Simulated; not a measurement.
ZrTiO4 on the sites of the anatase structure, 6 atoms and 48 valence electrons in a cell of about 77 Å³, was run 10 times, each time on 4 threads of Arm Neoverse V2, on a shared host.

```csv
run,k mesh,irreducible k,cutoff (eV),plane waves,bands,SCF iterations,wall time,peak host memory (GiB)
"relaxation, PBE",8×8×8,59,420,1573,30,57,33 s,0.49
"relaxation, r2SCAN",8×8×8,59,500,1971,30,33,31 s,0.6
"bands, PBE",10×10×10,102,420,1549,29,8,8.2 s,0.48
"single point, r2SCAN",10×10×10,102,500,1971,29,9,15 s,0.65
"single point, HSE06",6×6×6,30,420,1549,29,18,2.6 min,3.8
"single point, PBE+SOC",10×10×10,102,420,1549,58,10,50 s,1.3
"field response, r2SCAN",8×8×8,150,500,1971,30,11,3.4 min,2.8
"relaxation, PBEsol",8×8×8,59,420,1517,30,46,27 s,0.48
"Γ phonons, PBEsol",8×8×8,260,420,1517,30,16,5.2 min,2.8
"single point, PBE0",6×6×6,30,420,1549,29,19,2.6 min,3.8
```

The slowest run (Γ phonons, PBEsol) took about 40 times as long as the quickest (bands, PBE).

Only the levels marked +SOC include spin-orbit coupling.
